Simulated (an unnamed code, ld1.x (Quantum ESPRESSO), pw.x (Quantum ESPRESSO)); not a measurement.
## promethium (Pm): does the PAW potential hold in the solid?

| Quantity | Value |
| --- | --- |
| Element | Pm (Z = 61) |
| Generator | ld1.x (Quantum ESPRESSO) 7.5 |
| Type | PAW |
| Functional | PBE |
| Relativity | scalar-relativistic |
| Frozen core | [Kr] 4d10 |
| Valence charge | 15 |
| Reference configuration | 4f4 5s2 5p6 5d1 6s2 6p0 |
| Partial waves | 5s (bound): rcut 1.90, rcutus 2.20 bohr; 6s (bound): rcut 1.90, rcutus 2.20 bohr; 5p (bound): rcut 2.15, rcutus 2.40 bohr; 6p (bound, empty): rcut 2.15, rcutus 2.40 bohr; 5d (bound): rcut 2.75, rcutus 3.20 bohr; 5d channel at 0.4 Ry: rcut 2.75, rcutus 3.20 bohr; 4f (bound): rcut 1.20, rcutus 1.45 bohr; 4f channel at 0.95 Ry: rcut 1.20, rcutus 1.45 bohr |
| Local potential | all-electron potential smoothed inside 1.55 bohr (lloc = -2) |
| Core correction | Bessel-smoothed model core inside 0.80 bohr |
| Augmentation charge | PSQ, inside the norm-conserving radii |

Atomic tests: largest excitation error: +177 meV (all-electron minus pseudo) for 4f5 5s2 5p6 5d0 6s0 6p1, out of 7 test configurations; lowest eigenvalue of the overlap operator: -1.76 (s channel); it is negative, so in a basis up to 400 Ry S is not positive definite; density cutoff estimated by the generator: 401 Ry.

Crystal test: fcc Pm in pw.x 7.5, no spin, 12³ k-points, Fermi–Dirac smearing 0.01 Ry, cutoffs 135/900 Ry. The lattice is a test structure that the element need not adopt, and mesh and smearing are coarse. Spin polarisation and strong correlation are left out, which matters for this element.

pw.x input:

```
&control
  calculation='scf', prefix='x', pseudo_dir='./', outdir='./tmp', tstress=.true., disk_io='none'
/
&system
  ibrav=0, nat=1, ntyp=1, ecutwfc=135, ecutrho=900, nbnd=15,
  occupations='smearing', smearing='fd', degauss=0.01
/
&electrons
  conv_thr=1e-09, mixing_beta=0.4, electron_maxstep=70
/
ATOMIC_SPECIES
Pm 1.0 Pm.UPF
CELL_PARAMETERS angstrom
  0.00000000 2.32351429 2.32351429
  2.32351429 0.00000000 2.32351429
  2.32351429 2.32351429 0.00000000
ATOMIC_POSITIONS crystal
Pm 0.0000 0.0000 0.0000
K_POINTS automatic
12 12 12 0 0 0
```

```bash
pw.x < Pm.scf.in > Pm.scf.out
```

How does the run end?

Failed (cdiaghg: S matrix not positive definite). The atomic test gives a lowest overlap eigenvalue of -1.76 in the s channel. The ghost test of this file was not conclusive. Its overlap operator is not positive definite. The logarithmic derivative shows an extra or strongly shifted pseudo pole above the reference energy (d near 1.43 Ry). The log shows:

```
Message from routine setup:
     using ibrav=0 with symmetry is DISCOURAGED, use correct ibrav instead
     lattice parameter (alat)  =       6.2095  a.u.
     unit-cell volume          =     169.3022 (a.u.)^3
     number of electrons       =        15.00
     number of Kohn-Sham states=           15
     kinetic-energy cutoff     =     135.0000  Ry
     charge density cutoff     =     900.0000  Ry
     scf convergence threshold =      1.0E-09
     Exchange-correlation= SLA  PW   PBX  PBC
     number of k points=    72  Fermi-Dirac smearing, width (Ry)=  0.0100
     iteration #  1     ecut=   135.00 Ry     beta= 0.40
     Error in routine cdiaghg (47):
     S matrix not positive definite
```
